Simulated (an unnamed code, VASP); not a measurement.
# Two plane-wave programs on CdO2

```
CELL_PARAMETERS angstrom
3.73532 0.00000 0.00000
-1.86766 3.23488 0.00000
0.00000 0.00000 8.03554
ATOMIC_POSITIONS crystal
Cd 0.33333 0.66667 0.25000
Cd 0.66667 0.33333 0.75000
O 0.33333 0.66667 0.64919
O 0.66667 0.33333 0.14919
O 0.33333 0.66667 0.85081
O 0.66667 0.33333 0.35081
```

Alike in both runs: functional PBE; k mesh 12 × 12 × 6; occupations gaussian, width 0.02 eV; no spin polarisation.

The unnamed code relaxed the structure, and its values are those at the end. VASP's run is a single point on that final structure, the one shown.

|  | VASP | unnamed code |
| --- | --- | --- |
| version | VASP 6.6.1 | unnamed code |
| potentials or method | VASP PAW PBE potentials, release 64 (Cd, O) | scalar-relativistic, plane waves, PAW |
| plane-wave cutoff (eV) | 520 | 420 |
| valence electrons in the cell | 48 | 64 |

```csv
,VASP,unnamed code,unnamed code less VASP
gap on the k mesh at the Fermi level (eV),0.49,0.51,+0.019
least direct gap on the mesh (eV),0.80,0.82,+0.029
pressure (GPa),0.9,0.0,-0.94
rms of the force components (eV/Å),0.069,0.002,-0.0676
```

The functional is the same, so the differences come from potentials, cutoffs and numerics. The two sets of potentials don't hold the same shells in valence.

A k mesh can miss the band edges. As with any semilocal functional, this PBE gap is likely too small.

How long it took:

- unnamed code: 82 s of wall time on 1 thread (processor not recorded), started by `dft run input.yaml --threads 1 --pin off --max-ram 2560MiB --backend cpu --events-out ev --progress --plain --runs-dir out`.

Each run was timed once on a shared host, so it is rough. The unnamed code's time covers its whole relaxation, of 3 steps. The unnamed code was a development build. These times show the scale of the cost.
